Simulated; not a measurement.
**H-SiSi-F chair bilayer (AA) in a perpendicular field**

Aim: how the H-SiSi-F chair bilayer (AA) screens a field along its normal, and what the field does to its bands. A positive field points along +c.

Main program and level: unnamed code; plane-wave DFT, RPBE-D3(BJ), built-in PAW, in the first sound run; inputs show where later runs differ.

## 1. Set-up

The cell holds 8 atoms: 2 F, 4 Si and 2 H. Its edges and angles: a = 3.663 Å, b = 3.663 Å, c = 28.180 Å, α = 90.0°, β = 90.0°, γ = 120.0°. Regions: layer 1: H-SiSi-F chair, 4 atoms (1 F, 2 Si and 1 H); layer 2: H-SiSi-F chair, 4 atoms (1 F, 2 Si and 1 H). Vacuum lies along c.

Coordinates:

```cif
data_structure
_symmetry_space_group_name_H-M 'P 1'
_symmetry_Int_Tables_number 1
_cell_length_a 3.6630
_cell_length_b 3.6630
_cell_length_c 28.1800
_cell_angle_alpha 90.000
_cell_angle_beta 90.000
_cell_angle_gamma 120.000
_cell_volume 327.45
loop_
_atom_site_label
_atom_site_type_symbol
_atom_site_fract_x
_atom_site_fract_y
_atom_site_fract_z
_atom_site_occupancy
F1 F 0.66667 0.33333 0.31938 1
Si2 Si 0.66667 0.33333 0.37899 1
Si3 Si 0.33333 0.66667 0.40525 1
H4 H 0.33333 0.66667 0.45564 1
F5 F 0.66667 0.33333 0.54436 1
Si6 Si 0.66667 0.33333 0.60397 1
Si7 Si 0.33333 0.66667 0.63023 1
H8 H 0.33333 0.66667 0.68062 1
```

## 2. Relaxation

The starting cell is a guess, so the in-plane lattice and the atoms are relaxed first, with the slab cut off from its images along the normal. The program lengthens the vector along the normal by itself, so c and the volume that it reports differ from the typed ones.

input.yaml reads:

```yaml
crystal:
  lattice:
    - [3.663, 0.0, 0.0]
    - [-1.8315, 3.1722510541, 0.0]
    - [0.0, 0.0, 28.18]
  atoms:
    - { symbol: F, position: [0.6666666667, 0.3333333333, 0.3193754436] }
    - { symbol: Si, position: [0.6666666667, 0.3333333333, 0.378992193] }
    - { symbol: Si, position: [0.3333333333, 0.6666666667, 0.4052519517] }
    - { symbol: H, position: [0.3333333333, 0.6666666667, 0.4556422995] }
    - { symbol: F, position: [0.6666666667, 0.3333333333, 0.5443577005] }
    - { symbol: Si, position: [0.6666666667, 0.3333333333, 0.60397445] }
    - { symbol: Si, position: [0.3333333333, 0.6666666667, 0.6302342087] }
    - { symbol: H, position: [0.3333333333, 0.6666666667, 0.6806245564] }
  periodic: [true, true, false]
kpoints:
  mp_grid: { grid: [12, 12, 1] }
hamiltonian:
  xc: rpbe
  dispersion: d3bj
scf:
  occupations: { method: fermi_dirac, width: 0.05 }
  convergence: { dr2_threshold: 1.0e-09 }
relax:
  f_tol: 0.004
  max_steps: 90
  cell: {}
output:
  write_potential: true
  write_density: true
  volumetric_format: npy
```

Launch:

```
$ dft run input.yaml --threads 2 --pin off --max-ram 3072MiB --backend cpu --events-out ev --progress --plain --runs-dir out
```

Numbers of over 12 decimals in the logs are rounded to 6 here.

The program printed:

```text
Warning: crystal.periodic: the lattice vector that does not repeat stood 0.000° off the slab's normal, 28.180 Å along it as the deck builds it. The run solves the slab on a vector along the normal, 44.160 Å long, with every atom where it was (on the deck's vector they left 18.00 Å outside them, and the widest stretch free of ions among them is 2.50 Å). A fractional position that the run reports is one of the run's ce [...]
Warning: relax.cell: scf.convergence.dr2_threshold = 1e-9 eV is looser than the 1.96448023317e-10 eV advised for a relaxation that steers and ends on the stress (1e-10 eV for each atom of the cell: 8, times the square of relax.cell.stress_2d_tol = 0.05 N/m over 20.2 Å (the atoms' height at the walk's start and 5 Å past either face), 2.478e-2 GPa, over a crystal's default 0.05). What an SCF threshold leaves in a stress goes as its square root, and in the free energy as the threshold itself, and one threshold admits the most on a small cell: [figures from the program's tests cut] Set scf.convergence.dr2_threshold to 1.96448023317e-10 eV or tighter. [rest of the remark cut]
crystal.periodic: the lattice vector that does not repeat stood 0.000° off the slab's normal, 28.180 Å along it as the deck builds it. The run solves the slab on a vector along the normal, 44.160 Å long, with every atom where it was (on the deck's vector they left 18.00 Å outside them, and the widest stretch free of ions among them is 2.50 Å). A fractional position that the run reports is one of the run's cell, which [...]
Engine: dft, x86_64-unknown-linux-gnu
Pseudopotentials: kind: paw
Pseudopotential: F, paw, valence charge 7, recommended cutoff 420 eV (normal), F.paw
Pseudopotential: Si, paw, valence charge 4, recommended cutoff 420 eV (normal), Si.paw
Pseudopotential: H, paw, valence charge 1, recommended cutoff 420 eV (normal), H.paw
Functional definition: RPBE
  parameter kappa = 0.804
  parameter beta = 0.066725
  exchange = rpbe_x(kappa = kappa, mu = beta*pi^2/3)
  correlation = pbe_c(beta = beta)
Crystal: 8 atoms, lattice volume = 513.137 Å³
Basis set: ecut = 420 eV, 9951 PW (Γ), exchange–correlation on 50×50×600 points (8 copies of the dense FFT grid, shifted against one another)
Bands: 24, of which v1, the nominal top of the filled ones, is band 16 counted from 1 (15 counted from 0)
Symmetry: 6 space group operations
Space group: P3m1 (ITA 156), of the structure as read, at distance tolerance 8.0e-5 Å
k-points: 19 of 144 (time reversal used)
Non-local potential: F, projectors of the file, l = 0: 2, l = 1: 2, l = 2: 1
Non-local potential: Si, projectors of the file, l = 0: 2, l = 1: 2, l = 2: 2
Non-local potential: H, projectors of the file, l = 0: 2, l = 1: 1
PAW form: soft (Blöchl's): semilocal exchange-correlation on the pseudo side does not see the compensation charge
PAW frozen core: F, regenerated for the run's functional, and the local potential with it (the file was generated under x = pbe(κ = 0.804, μ = 0.219515), c = pbe(β = 0.066725))
PAW frozen core: Si, regenerated for the run's functional, and the local potential with it (the file was generated under x = pbe(κ = 0.804, μ = 0.219515), c = pbe(β = 0.066725))
PAW one-centre angular grid: F, 110 points (default); XC on 64 Gauss nodes
PAW one-centre angular grid: Si, 110 points (default); XC on 64 Gauss nodes
PAW one-centre angular grid: H, 110 points (default); XC on 64 Gauss nodes
Initial density: superposition of atomic densities (neutral atoms: chi_scale 0, normalization atom), corrected by the library's trained network
Initial wavefunctions: pseudopotential atomic-orbital guess
Functional: x = rpbe, c = pbe(β = 0.066725)
SCF iter   1: F=—  HF=-4213.103564 eV  |F-HF|=—  |Δ(HF+E_count)|=         —  Δρ=2.30e-3  dr2=6.08e-2  ethr=1.77e-3  ⟨swp⟩=13.5  Hψ=4038  notcnv=0  defer=12
preconditioner: auto → LDOS  [metal: Δε(μ)=0.067 eV  Ē_g=9.287 eV  σ=0.050 eV  W_gap=0.30  n_scr=24 (ndim 8)  ℏωp=8.7 eV  f_vac=0.720  D(μ)=0.19/eV (n_scr^D=2)  β→1.0]
SCF iter   2: F=—  HF=-4213.122563 eV  |F-HF|=—  |Δ(HF+E_count)|=   1.90e-2  Δρ=2.33e-3  dr2=1.59e-1  ethr=1.90e-4  ⟨swp⟩=5.5  Hψ=1465  notcnv=0  defer=41  recentre
SCF iter   3: F=—  HF=-4213.091890 eV  |F-HF|=—  |Δ(HF+E_count)|=   3.07e-2  Δρ=7.18e-4  dr2=6.86e-3  ethr=1.90e-4  ⟨swp⟩=4.3  Hψ=1001  notcnv=0  defer=41
SCF iter   4: F=—  HF=-4213.092265 eV  |F-HF|=—  |Δ(HF+E_count)|=   3.75e-4  Δρ=6.68e-4  dr2=4.66e-3  ethr=2.14e-5  ⟨swp⟩=3.9  Hψ=1121  notcnv=0  defer=40
SCF iter   5: F=—  HF=-4213.091338 eV  |F-HF|=—  |Δ(HF+E_count)|=   9.27e-4  Δρ=7.84e-5  dr2=1.01e-4  ethr=1.46e-5  ⟨swp⟩=2.4  Hψ=712  notcnv=0  defer=38
SCF iter   6: F=—  HF=-4213.091344 eV  |F-HF|=—  |Δ(HF+E_count)|=   5.85e-6  Δρ=3.60e-5  dr2=6.76e-6  ethr=3.16e-7  ⟨swp⟩=3.3  Hψ=946  notcnv=0  defer=38
SCF iter   7: F=—  HF=-4213.090676 eV  |F-HF|=—  |Δ(HF+E_count)|=   6.68e-4  Δρ=1.59e-5  dr2=1.65e-6  ethr=2.11e-8  ⟨swp⟩=2.9  Hψ=887  notcnv=0  defer=38
SCF iter   8: F=—  HF=-4213.090671 eV  |F-HF|=—  |Δ(HF+E_count)|=   5.29e-6  Δρ=3.21e-6  dr2=4.54e-8  ethr=5.14e-9  ⟨swp⟩=2.4  Hψ=785  notcnv=0  defer=38
SCF iter   9: F=—  HF=-4213.090671 eV  |F-HF|=—  |Δ(HF+E_count)|=   1.38e-7  Δρ=1.00e-6  dr2=4.60e-9  ethr=1.42e-10  ⟨swp⟩=3.1  Hψ=952  notcnv=0  defer=38
SCF iter  10: F=-4213.090671 eV  HF=-4213.090671 eV  |F-HF|=3.90e-9  |Δ(HF+E_count)|=   2.22e-8  Δρ=4.36e-7  dr2=9.99e-10  ethr=3.13e-12  ⟨swp⟩=11.7  Hψ=3408  notcnv=0
SCF 1 converged in 10 iterations: F = -4213.090671 eV  dr2 = 9.99e-10
  greatest PAW one-centre occupation: 0.934 electrons in one spin orbital (limit 2), on the F atom at site 0 (counted from 0), in its partial waves of l = 0
relax step   1: F+E_penalty+E_count = -4213.09067122 eV  Δ(F+E_penalty+E_count) = +0.000e0 eV  max|allowed force component| = 2.138e0 eV/Å  Δτ_max = 0.0000 Å  P = +8.623 N/m  Ω = 513.137 Å³  fix = [c, alpha, beta]  reactions: c +0.000 N/m  (10 SCF iters, accepted)
Crystal: 8 atoms, lattice volume = 538.372 Å³
Basis set: ecut = 420 eV, 10551 PW (Γ), exchange–correlation on 50×50×600 points (8 copies of the dense FFT grid, shifted against one another)
Initial density: handed on by an earlier stage of this run
Initial wavefunctions: those handed on with the density
iter 1 solved again at ethr=1.08e-3 eV; its pass at ethr=3.10e-3 eV (dr2=3.44e-1 eV) is discarded
SCF iter   1: F=—  HF=-4213.500215 eV  |F-HF|=—  |Δ(HF+E_count)|=         —  Δρ=1.14e-2  dr2=3.52e-1  ethr=1.08e-3  ⟨swp⟩=1.9  Hψ=3542  notcnv=0
[...]
relax step   6: F+E_penalty+E_count = -4213.55542757 eV  Δ(F+E_penalty+E_count) = -2.854e-2 eV  max|allowed force component| = 6.092e-3 eV/Å  Δτ_max = 0.0000 Å  P = +0.476 N/m  Ω = 557.926 Å³  fix = [c, alpha, beta]  reactions: c +0.000 N/m  stress off target by 4.76e-1 N/m on what of the cell is left free  SCF on the basis re-selected at this cell (its energy is not comparable with the rows above)  (8 SCF iters)
[...]
relax step   7: F+E_penalty+E_count = -4213.55568526 eV  Δ(F+E_penalty+E_count) = -2.577e-4 eV  max|allowed force component| = 9.433e-3 eV/Å  Δτ_max = 0.0135 Å  P = +0.103 N/m  Ω = 561.106 Å³  energy of the carried Pulay correction = -1.024e-3 eV  fix = [c, alpha, beta]  reactions: c +0.000 N/m  (10 SCF iters, accepted)
[...]
relax step   8: F+E_penalty+E_count = -4213.55548267 eV  Δ(F+E_penalty+E_count) = +2.026e-4 eV  max|allowed force component| = 9.142e-4 eV/Å  Δτ_max = 0.0008 Å  P = +0.001 N/m  Ω = 561.895 Å³  energy of the carried Pulay correction = -1.286e-3 eV  fix = [c, alpha, beta]  reactions: c +0.000 N/m  (7 SCF iters, accepted)
iter 1 solved again at ethr=1.79e-6 eV; its pass at ethr=3.10e-3 eV (dr2=5.74e-4 eV) is discarded
SCF iter   1: F=—  HF=-4213.557097 eV  |F-HF|=—  |Δ(HF+E_count)|=         —  Δρ=3.01e-5  dr2=7.17e-7  ethr=1.79e-6  ⟨swp⟩=4.4  Hψ=5461  notcnv=0
eigensolver tolerance schedule: the retry pair's looser diagonalisation over-reported the residual by 799.78 of it (diagonalisation noise at 0.86 of the residual, at the tolerance the schedule requests for it); recorded, not acted on — ethr = c·dr2/N_el stays at c = 1.0e-1
preconditioner: auto → LDOS  [insulator: Δε(μ)=0.294 eV  Ē_g=9.257 eV  σ=0.050 eV  W_gap=0.66  n_scr=22 (ndim 8)  ℏωp=8.3 eV  f_vac=0.733  D(μ)=0.23/eV (n_scr^D=2)  ε∞_Penn≈1.8  β→1.0]
SCF iter   2: F=—  HF=-4213.556801 eV  |F-HF|=—  |Δ(HF+E_count)|=   2.96e-4  Δρ=2.64e-5  dr2=2.82e-6  ethr=2.24e-9  ⟨swp⟩=4.7  Hψ=1626  notcnv=0
SCF iter   3: F=—  HF=-4213.556801 eV  |F-HF|=—  |Δ(HF+E_count)|=   3.52e-7  Δρ=6.88e-6  dr2=1.96e-7  ethr=2.24e-9  ⟨swp⟩=2.2  Hψ=784  notcnv=0
SCF iter   4: F=—  HF=-4213.556800 eV  |F-HF|=—  |Δ(HF+E_count)|=   3.30e-7  Δρ=2.27e-6  dr2=4.64e-8  ethr=6.13e-10  ⟨swp⟩=2.5  Hψ=804  notcnv=0
SCF iter   5: F=—  HF=-4213.556801 eV  |F-HF|=—  |Δ(HF+E_count)|=   2.64e-7  Δρ=1.18e-6  dr2=1.20e-8  ethr=1.45e-10  ⟨swp⟩=3.2  Hψ=925  notcnv=0
SCF iter   6: F=—  HF=-4213.556801 eV  |F-HF|=—  |Δ(HF+E_count)|=   3.94e-8  Δρ=3.89e-7  dr2=1.33e-9  ethr=3.76e-11  ⟨swp⟩=2.7  Hψ=674  notcnv=0
iter 7 met the thresholds in force, and the SCF goes on: an eigenvalue changes by 5.10 meV, over its tolerance of 1.04 meV (output.eigenvalues, Limitations)
SCF iter   7: F=-4213.556801 eV  HF=-4213.556801 eV  |F-HF|=1.77e-8  |Δ(HF+E_count)|=   2.76e-9  Δρ=1.05e-7  dr2=5.73e-11  ethr=3.13e-12  ⟨swp⟩=15.5  Hψ=3631  notcnv=0
SCF iter   8: F=-4213.556801 eV  HF=-4213.556801 eV  |F-HF|=2.09e-11  |Δ(HF+E_count)|=   1.76e-8  Δρ=2.68e-8  dr2=3.11e-12  ethr=1.00e-12  ⟨swp⟩=8.7  Hψ=2728  notcnv=0
SCF 9 converged in 8 iterations: F = -4213.556801 eV  dr2 = 3.11e-12
relax step   9: F+E_penalty+E_count = -4213.55680074 eV  Δ(F+E_penalty+E_count) = -1.318e-3 eV  max|allowed force component| = 1.020e-3 eV/Å  Δτ_max = 0.0000 Å  P = +0.010 N/m  Ω = 561.895 Å³  fix = [c, alpha, beta]  reactions: c +0.000 N/m  stress off target by 1.03e-2 N/m on what of the cell is left free  SCF on the basis re-selected at this cell (its energy is not comparable with the rows above)  (8 SCF iters)
basis re-selected at this cell: Δ(F+E_penalty+E_count) = -1.318e-3 eV, ΔP = +0.009 N/m vs the last step (what re-selecting the basis moved, of the pressure what is left beyond the Pulay correction that the steps carried, after the strain that the cell walked since its last selection, with what the two solves' SCF thresholds leave and, on support functions, any second-order correction that the steps lacked; it is no m [...]
WARN: The output density's exchange-correlation potential varies sharply where the density is thin. Do not read a vacuum level from v_tot or v_xc, or from such a field of the output density. On a cell that repeats whose density bears no net charge and no dipole along the vacuum's axis use v_es (v_loc + v_h of the components); under efield.dipole_correction with no amplitude use v_es + v_field, which holds any externa [...]
SCF converged after 8 iterations
an eigenvalue changed by more than its tolerance at an iteration that met the thresholds in force, so the SCF went on 1 time: the last check found none over its tolerance
Free energy (F): -4213.556801 eV
Harris-Foulkes:  -4213.556801 eV  (|F-HF|=2.09e-11)
Internal energy: -4213.554803 eV  (E = F + TS)
E sigma→0 (E₀):  -4213.555802 eV
Entropy (-TS):   -0.001998 eV (-0.250 meV/atom)
Fermi energy:    -4.836767 eV
--- Per-component energies (eV) ---
  E_band       = -421.728673
  E_kinetic    = 605.878844
  E_local      = -55854.507173  (includes V_loc(G=0)·N_el)
  E_nonlocal   = 249.034831
  E_hartree    = 27566.854587
  E_xc         = -400.163071
  E_vxc        = -414.661392  (∫ρ·V_xc dr)
  E_paw        = -2468.224632  (= ΣΔE_a)
  E_vpaw       = -141.184628  (= ΣTr[D̂ρ^β])
  E_aug_tail   = 0.001704  (compensation charges beyond the density's cutoff)
  E_ewald      = 26091.441302
  E_disp       = -3.729644  (pairwise vdW)
  E_core_change = -0.141551  (= ΣΔE_core)
  E_smearing   = -0.001998  (= −TS)
  E_closure    = -0.000000  (closes the sum)
  Σ components = -4213.556801   (vs F -4213.556801, Δ=0.00e0)
--- Forces (eV/Å), atoms counted from 1 ---
  atom   1  F     -0.00000000    -0.00000000    -0.00070521
  atom   2  Si     0.00000000     0.00000000     0.00025970
  atom   3  Si    -0.00000000    -0.00000000    -0.00061381
  atom   4  H     -0.00000000    -0.00000000     0.00081265
  atom   5  F     -0.00000000    -0.00000000    -0.00100118
  atom   6  Si     0.00000000     0.00000000     0.00101968
  atom   7  Si    -0.00000000    -0.00000000     0.00018047
  atom   8  H     -0.00000000    -0.00000000     0.00004227
  max |Σ_I F_I| component: 5.42e-6 eV/Å
--- 2D stress c σ (N/m, compression-positive) ---
        0.010343      -0.000000      -0.000000
       -0.000000       0.010343      -0.000000
       -0.000000      -0.000000       0.000000
  P = ½ c Tr σ = 0.0103 N/m
--- Band table (eV; the first three rows and the last of 19) ---
  k-point 0: bands = [... 12 lower, -6.5928, -6.5928, -4.8797, -4.8797, -4.8711, -3.1596, -2.8061, -2.6931, ... 4 higher]
  k-point 1: bands = [... 12 lower, -7.1922, -6.7409, -5.4767, -5.0277, -4.5577, -2.8772, -2.8194, -2.5025, ... 4 higher]
  k-point 2: bands = [... 12 lower, -8.2268, -7.0728, -6.5060, -5.3593, -4.2662, -3.0432, -2.5433, -2.0419, ... 4 higher]
  k-point 18: bands = [... 12 lower, -9.6366, -9.4180, -7.9125, -7.6974, -2.9241, -1.7779, -1.1982, -1.1017, ... 4 higher]
  the weakly bound empty levels are not read free of the cell's end (no_gap_told)
--- Relaxed structure (7 steps of the walk, 7 accepted, 2 SCFs on fresh bases) ---
  F+E_penalty+E_count = -4213.55680074 eV   max|allowed force component| = 1.020e-3 eV/Å   (the final SCF, on the basis selected at the relaxed cell)
  cell:  # Å, volume = 561.8953 Å³
    - [3.833080, 0, 0]
    - [-1.916540, 3.319544, 0]
    - [0, 0, 44.159999997408]
  atoms:
    - { symbol: F, position: [0.666667, 0.333333, 0.211169] }
    - { symbol: Si, position: [0.666667, 0.333333, 0.248028] }
    - { symbol: Si, position: [0.333333, 0.666667, 0.264464] }
    - { symbol: H, position: [0.333333, 0.666667, 0.298359] }
    - { symbol: F, position: [0.666667, 0.333333, 0.341258] }
    - { symbol: Si, position: [0.666667, 0.333333, 0.378140] }
    - { symbol: Si, position: [0.333333, 0.666667, 0.394436] }
    - { symbol: H, position: [0.333333, 0.666667, 0.428458] }
```

Elapsed: 96 s, on 2 threads of Intel Xeon 6975P-C (Granite Rapids), shared host; peak memory 0.82 GiB.

The steps of the relaxation:

```
step  energy less that of the first step (eV)  largest force component (eV/Å)  volume (Å³)
   1                                   0.0000                          2.1380       513.14
   2                                  -0.3517                          1.0581       538.37
   3                                  -0.4328                          0.1744       558.45
   4                                  -0.4352                          0.0876       557.37
   5                                  -0.4362                          0.0028       557.93
  6*                                  -0.4648                          0.0061       557.93
   7                                  -0.4650                          0.0094       561.11
   8                                  -0.4648                          0.0009       561.90
  9*                                  -0.4661                          0.0010       561.90
```

Relaxation steps marked * repeat the geometry before them on a plane-wave basis chosen anew for their cell, so energy and pressure can jump there.

Forces are held to the 6 operations that the run works with; a distortion that breaks them can't arise in this run.

```
cell as run  before  after  change
      a (Å)   3.663  3.833  +4.6 %
      b (Å)   3.663  3.833  +4.6 %
```

The atoms that moved most (Å, along periodic axes as changes of fractional coordinates times the final cell, across vacuum about the mean position):

```
atom     dx     dy      dz  length
 Si7  0.000  0.000  -0.342   0.342
  H4  0.000  0.000   0.336   0.336
  F1  0.000  0.000   0.325   0.325
 Si6  0.000  0.000  -0.321   0.321
 Si2  0.000  0.000   0.273   0.273
  F5  0.000  0.000  -0.270   0.270
  H8  0.000  0.000  -0.259   0.259
 Si3  0.000  0.000   0.259   0.259
```

This step gave:

- energy at zero smearing: -4213.5558 eV

The lattice constant a goes from 3.663 to 3.833 Å.

(Part 1 of 3 ends here.)

[Logs are printed without paths, hosts, clocks, repeated set-up lines and the standing remarks that a program may print on its own settings, such as how far it seeks lower states.]

[Hosts, paths, dates, database ids (printed as entryN), source tags and the programs' standing remarks are cut or masked in the printed files.]

[Maps of the electrostatic potential energy from the program leave out the sawtooth potential of an applied field or a dipole correction, so their vacuum need not be flat; planar profiles and work functions include it.]
